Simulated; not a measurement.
CuYS2, ordered on the rocksalt lattice (R-3m) with 4 atoms a cell, relaxed with r2SCAN, was run under altered settings. All numbers are computed, without spin polarisation but where a row says otherwise.

```
Cu Y S
1.0
     1.94825    1.12482    5.78512
    -1.94825    1.12482    5.78512
     0.00000   -2.24964    5.78512
Cu Y S
1 1 2
Cartesian
  1.9482 1.1248 5.7851
  0.0000 0.0000 8.6777
  0.0000 0.0000 4.4370
  0.0000 0.0000 12.9183
```

The base run's other keys:
```yaml
kpoints:
  mp_grid: { grid: [4, 4, 4] }
hamiltonian:
  xc: hse06
scf:
  occupations: { method: fixed }
  n_extra_bands: 5
```

It takes 19 iterations with 1507 plane waves at 420 eV and 13 k points, and leaves a mean stress of +0.53 GPa. The gap over this mesh is 2.281 eV. It ran on 4 threads of Arm Neoverse N1, with other jobs on the host.

Outcomes, with energy and stress as changes against the base:

| setting | outcome | ΔF (meV/atom) | Δ mean stress (GPa) | gap on the mesh (eV) | iterations | wall time |
| --- | --- | --- | --- | --- | --- | --- |
| PBE hybrid, exx coeff 0.1, unscreened | converged | – | +0.1 | 1.893 | 17 | 27 s |
| PBE hybrid, exx coeff 0.05, omega 0.1 1/Å | converged | – | +0.1 | 1.463 | 15 | 27 s |
| scf.n_extra_bands: 0 | converged | 0.0 | 0.0 | 2.281 | 21 | 32 s |

A dash marks a value that wasn't obtained or can't be compared. Stress is positive in compression. The base took 32 s.

- PBE hybrid, exx coeff 0.1, unscreened. That is 10 % exact exchange, at all ranges, against HSE06's 25 % screened at 0.208 1/Å. The mean stress moves by +0.1 GPa and the gap on the mesh by -0.388 eV (to 1.893). Totals of different functionals aren't comparable.
- PBE hybrid, exx coeff 0.05, omega 0.1 1/Å. That is 5 % exact exchange, screened with ω = 0.1 1/Å, against HSE06's 25 % screened at 0.208 1/Å. The mean stress moves by +0.1 GPa and the gap on the mesh by -0.818 eV (to 1.463). Totals of different functionals aren't comparable. The program warns that on this mesh the truncation of the exchange isn't bounded, so part of the change can be an error of the mesh.

Within 1 meV an atom, 0.1 GPa and 0.005 eV of the base stay: scf.n_extra_bands: 0.

Spin-orbit coupling is left out.

The stress of a hybrid is loosely converged in these runs.

The meshes of the hybrids are coarse, so their gaps aren't converged to the digits shown.
